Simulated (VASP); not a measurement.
# MoSe2 in VASP: further runs, part 2 of 2

VASP 6.6.1. The steps go on from the part before.

## 3. Single point, r2SCAN

File POSCAR:

```
MoSe2
1.0
    3.3025819745      0.0000000000      0.0000000000
   -1.6512909872      2.8601198880      0.0000000000
    0.0000000000      0.0000000000     44.2954452752
Mo Se
2 4
Direct
    0.3333333333      0.6666666667      0.2353649890
    0.0000000000      0.0000000000      0.3967541787
    0.6666666667      0.3333333333      0.2728072842
    0.6666666667      0.3333333333      0.1979467665
    0.6666666667      0.3333333333      0.4341724012
    0.6666666667      0.3333333333      0.3593118835
```

File INCAR.step1:

```
SYSTEM = MoSe2
PREC     = Accurate       ! precision mode
ENCUT    = 520            ! plane-wave cutoff, eV
ISMEAR   = 0              ! smearing method
SIGMA    = 0.01           ! smearing width, eV
LREAL    = .False.        ! projectors in reciprocal space
LASPH    = .True.         ! aspherical terms in the spheres
NELM     = 100            ! most SCF steps
LDIPOL   = .True.       
IDIPOL   = 3            
DIPOL    = 0.5 0.5 0.316
NBANDS   = 35             ! bands
GGA      = PE             ! functional
ALGO     = Normal         ! electronic algorithm
EDIFF    = 1E-4           ! SCF threshold, eV
LWAVE    = .True.         ! write WAVECAR
LCHARG   = .False.        ! write CHGCAR
```

File INCAR.step2:

```
SYSTEM = MoSe2
PREC     = Accurate       ! precision mode
ENCUT    = 520            ! plane-wave cutoff, eV
EDIFF    = 1E-6           ! SCF threshold, eV
ISMEAR   = 0              ! smearing method
SIGMA    = 0.01           ! smearing width, eV
LREAL    = .False.        ! projectors in reciprocal space
LASPH    = .True.         ! aspherical terms in the spheres
NELM     = 100            ! most SCF steps
ALGO     = Normal         ! electronic algorithm
ISIF     = 2              ! what is computed and relaxed
LWAVE    = .False.        ! write WAVECAR
LCHARG   = .True.         ! write CHGCAR
LDIPOL   = .True.       
IDIPOL   = 3            
DIPOL    = 0.5 0.5 0.316
METAGGA  = R2SCAN         ! meta-GGA
LMIXTAU  = .True.       
LELF     = .True.         ! ELF
LVHAR    = .True.       
LVACPOTAV= .True.       
NBANDS   = 35             ! bands
ISTART   = 1
```

File KPOINTS:

```
regular mesh
0
Gamma
  6 6 1
  0 0 0
```

Potentials or basis: VASP PAW PBE potentials, release 64 (Mo_sv, Se).

Run with:

```console
$ cat potpaw_PBE.64/Mo_sv/POTCAR potpaw_PBE.64/Se/POTCAR > POTCAR
$ cp INCAR.step1 INCAR
$ mpirun -np 1 vasp_std > vasp.out
$ cp INCAR.step2 INCAR
$ mpirun -np 1 vasp_std > vasp.out
```

OUTCAR:

```text
SYSTEM = MoSe2
   PREC = Accurate
   ENCUT = 520
   EDIFF = 1E-6
   ISMEAR = 0
   LREAL = .False.
   LASPH = .True.
   NELM = 100
   ISIF = 2
   METAGGA = R2SCAN
   ISTART = 1

 ion  position               nearest neighbor table
   1  0.333  0.667  0.235-   4 2.53   4 2.53   4 2.53   3 2.53   3 2.53   3 2.53
   2  0.000  0.000  0.397-   5 2.53   5 2.53   5 2.53   6 2.53   6 2.53   6 2.53
   3  0.667  0.333  0.273-   1 2.53   1 2.53   1 2.53
   4  0.667  0.333  0.198-   1 2.53   1 2.53   1 2.53
   5  0.667  0.333  0.434-   2 2.53   2 2.53   2 2.53
   6  0.667  0.333  0.359-   2 2.53   2 2.53   2 2.53

  LATTYP: Found a hexagonal cell.
 ALAT       =     3.3025819745
 C/A-ratio  =    13.4123681463

  Lattice vectors:

 A1 = (   3.3025819745,   0.0000000000,   0.0000000000)
 A2 = (  -1.6512909872,   2.8601198880,   0.0000000000)
 A3 = (   0.0000000000,   0.0000000000,  44.2954452752)

Analysis of symmetry for initial positions (statically):
=====================================================================
 Subroutine PRICEL returns:
 Original cell was already a primitive cell.

 Routine SETGRP: Setting up the symmetry group for a
 hexagonal supercell.

 Subroutine GETGRP returns: Found 12 space group operations
 (whereof  6 operations were pure point group operations)
 out of a pool of 24 trial point group operations.

The static configuration has the point symmetry C_3v.
 The point group associated with its full space group is D_3d.

Analysis of symmetry for dynamics (positions and initial velocities):
=====================================================================
 Subroutine PRICEL returns:
 Original cell was already a primitive cell.

 Routine SETGRP: Setting up the symmetry group for a
 hexagonal supercell.

 Subroutine GETGRP returns: Found 12 space group operations
 (whereof  6 operations were pure point group operations)
 out of a pool of 24 trial point group operations.

The dynamic configuration has the point symmetry C_3v.
 The point group associated with its full space group is D_3d.

 Subroutine INISYM returns: Found 12 space group operations
 (whereof  6 operations are pure point group operations),
 and found     1 'primitive' translations

----------------------------------------------------------------------------------------

                                     Primitive cell

  volume of cell :     418.4050

  direct lattice vectors                    reciprocal lattice vectors
     3.302581974  0.000000000  0.000000000     0.302793392  0.174817847  0.000000000
    -1.651290987  2.860119888  0.000000000     0.000000000  0.349635693  0.000000000
     0.000000000  0.000000000 44.295445275     0.000000000  0.000000000  0.022575685

  length of vectors
     3.302581974  3.302581974 44.295445275     0.349635693  0.349635693  0.022575685

  position of ions in fractional coordinates (direct lattice)
     0.333333333  0.666666667  0.235364989
     0.000000000  0.000000000  0.396754179
     0.666666667  0.333333333  0.272807284
     0.666666667  0.333333333  0.197946767
     0.666666667  0.333333333  0.434172401
     0.666666667  0.333333333  0.359311883

  ion indices of the primitive-cell ions
   primitive index   ion index
                 1           1
                 2           2
                 3           3
[... 39 lines left out ...]
   k-points           NKPTS =      7   k-points in BZ     NKDIM =      7   number of bands    NBANDS=     35
   number of dos      NEDOS =    301   number of ions     NIONS =      6
   total plane-waves  NPLWV = 263424
   dimension x,y,z NGX =    28 NGY =   28 NGZ =  336
   dimension x,y,z NGXF=    56 NGYF=   56 NGZF=  672
   ions per type =               2   4
   NGX,Y,Z   is equivalent  to a cutoff of  14.09, 14.09, 12.61 a.u.
   NGXF,Y,Z  is equivalent  to a cutoff of  28.19, 28.19, 25.22 a.u.
 SYSTEM =  MoSe2
   PREC   = accura    normal or accurate (medium, high low for compatibility)
   ISTART =      1    job   : 0-new  1-cont  2-samecut
   ICHARG =      0    charge: 1-file 2-atom 10-const
   ISPIN  =      1    spin polarized calculation?
   LNONCOLLINEAR =      F non collinear calculations
   LSORBIT =      F    spin-orbit coupling
   LASPH  =      T    aspherical Exc in radial PAW
   ENCUT  =  520.0 eV  38.22 Ry    6.18 a.u.   6.14  6.14 82.36*2*pi/ulx,y,z
   NELM   =    100;   NELMIN=  2; NELMDL=  0     # of ELM steps
   EDIFF  = 0.1E-05   stopping-criterion for ELM
   LREAL  =      F    real-space projection
   EDIFFG = 0.1E-04   stopping-criterion for IOM
   NSW    =      0    number of steps for IOM
   IBRION =     -1    ionic relax: 0-MD 1-quasi-New 2-CG
   NFREE  =      0    steps in history (QN), initial steepest desc. (CG)
   ISIF   =      2    stress and relaxation
   ISYM   =      2    0-nonsym 1-usesym 2-fastsym
   POTIM  = 0.5000    time-step for ionic-motion
   TEBEG  =    0.0;   TEEND  =   0.0 temperature during run
   PSTRESS=    0.0 pullay stress
   NELECT =      52.0000    total number of electrons
   NUPDOWN=      -1.0000    fix difference up-down
   EMIN   =  10.00;   EMAX   =-10.00  energy-range for DOS
   EFERMI =   0.00;   METHOD = LEGACY
   ISMEAR =     0;   SIGMA  =   0.01  broadening in eV -4-tet -1-fermi 0-gaus
   EFERMI_NEDOS =   21; number of points for ismear=-14 and -15
   IALGO  =     38    algorithm
   IMIX   =      4    mixing-type and parameters
     AMIX     =   0.40;   BMIX     =  1.00
     AMIX_MAG =   1.60;   BMIX_MAG =  1.00
  volume/ion in A,a.u.               =      69.73       470.59
  Fermi-wavevector in a.u.,A,eV,Ry     =   0.816978  1.543864  9.081248  0.667453
  Thomas-Fermi vector in A             =   1.927343
   LORBIT       =      0    0 simple, 1 ext, 2 COOP (PROOUT), +10 PAW based schemes
   METAGGA = R2SCAN    functional components
   LHFCALC =     F    Hartree Fock is set to
   AEXX    =    0.0000 exact exchange contribution
   IVDW    =     0    specifies the selected vdW correction
   LEPSILON=     F    determine dielectric tensor
   LRPA    =     F    only Hartree local field effects (RPA)
 non-spin polarized calculation
 Gauss-broadening in eV      SIGMA  =   0.01
  energy-cutoff  :      520.00
  volume of cell :      418.41
 maximum number of plane-waves:     11320
 NGX is ok and might be reduce to    28
   NGX = 13   NGY = 13   NGZ =165

 number of electron      52.0000002 magnetization

 dipolmoment           0.000000      0.000000      0.000002 electrons x Angstroem

 Free energy of the ion-electron system (eV)
  ---------------------------------------------------
  ext. energy  EPLUGINS =         0.00000000
  ---------------------------------------------------
  free energy    TOTEN  =      -113.80937662 eV

  energy without entropy =     -113.80937662  energy(sigma->0) =     -113.80937662

 E-fermi :  -2.0237     XC(G=0):  -3.4995

 val. band max:       -2.2339195828   @ k =   0.0000   0.0000   0.0000
 cond. band min:      -0.6693479540   @ k =   0.3333   0.3333   0.0000
 fundamental gap:      1.5645716288
 Fermi energy:        -2.0236548914

 k-point     1 :       0.0000    0.0000    0.0000
  band No.  band energies     occupation
      1     -65.0134      2.00000
      2     -65.0134      2.00000
      3     -38.4435      2.00000
      4     -38.4435      2.00000
      5     -38.2648      2.00000
      6     -38.2648      2.00000
[... 255 lines left out ...]
     34       2.6205      0.00000
     35       4.4859      0.00000

------------------------ aborting loop because EDIFF is reached ----------------------------------------

 vacuum level on the upper side and lower side of the slab       (xc-potential included)        -0.053        -0.053

  FORCE on cell =-STRESS in cart. coord.  units (eV):
  Direction    XX          YY          ZZ          XY          YZ          ZX
  --------------------------------------------------------------------------------------
  -------------------------------------------------------------------------------------
  Total        1.0987816      1.0987816      0.6897775      0.0000000      0.0000000     -0.0000000
  in kB        4.2075089      4.2075089      2.6413302      0.0000000      0.0000000     -0.0000000
  external PRESSURE =       3.6854494 kB  Pullay stress =       0.0000000 kB

 VOLUME and BASIS-vectors are now :
 -----------------------------------------------------------------------------
  energy-cutoff  :      520.00
  volume of cell :      418.41
      direct lattice vectors                 reciprocal lattice vectors
     3.302581974  0.000000000  0.000000000     0.302793392  0.174817847  0.000000000
    -1.651290987  2.860119888  0.000000000     0.000000000  0.349635693  0.000000000
     0.000000000  0.000000000 44.295445275     0.000000000  0.000000000  0.022575685

 POSITION                                       TOTAL-FORCE (eV/Angst)
 -----------------------------------------------------------------------------------
     -0.00000      1.90675     10.42560        -0.000000      0.000000     -0.009988
      0.00000      0.00000     17.57440         0.000000     -0.000000      0.009988
      1.65129      0.95337     12.08412        -0.000000      0.000000      0.009773
      1.65129      0.95337      8.76814         0.000000     -0.000000     -0.063520
      1.65129      0.95337     19.23186        -0.000000      0.000000      0.063520
      1.65129      0.95337     15.91588         0.000000     -0.000000     -0.009773
 -----------------------------------------------------------------------------------
    total drift:                               -0.000001      0.000000      0.000147

  FREE ENERGIE OF THE ION-ELECTRON SYSTEM (eV)
  ---------------------------------------------------
  free  energy   TOTEN  =      -113.8093766161 eV

  energy  without entropy=     -113.8093766161  energy(sigma->0) =     -113.80937662

 vacuum level on the upper side and lower side of the slab         3.307         3.307
```

Wall time 8.5 min (1 thread of Intel Xeon 6975P-C (Granite Rapids), shared host); peak memory 0.64 GiB.

Results:

```yaml
Free_energy: -113.8094 eV
Largest_force: 0.064 eV/Å
Band_gap_on_the_k_mesh: 1.56 eV, indirect (least direct gap 1.58 eV)
Ionisation_potential_of_the_upper_face: 5.54 eV
```

Forces in eV/Å, atoms in the order of the input:
```
Mo   0.000  0.000 -0.010
Mo   0.000  0.000  0.010
Se   0.000  0.000  0.010
Se   0.000  0.000 -0.064
Se   0.000  0.000  0.064
Se   0.000  0.000 -0.010
```

Levels at points of the mesh, in eV from the valence-band top:
| k point | band 24 | band 25 | band 26 | band 27 | band 28 | band 29 |
| --- | --- | --- | --- | --- | --- | --- |
| (0.00, 0.00, 0.00) | -1.28 | -0.38 | 0.00 | 3.00 | 3.00 | 3.03 |
| (0.50, 0.00, 0.00) | -0.80 | -0.78 | -0.65 | 2.02 | 2.03 | 2.43 |

Caveat: the PAW data sets were made with another functional, which shifts forces and pressure a little. r2SCAN opens gaps a little over a GGA but as a rule still falls short of measured ones.
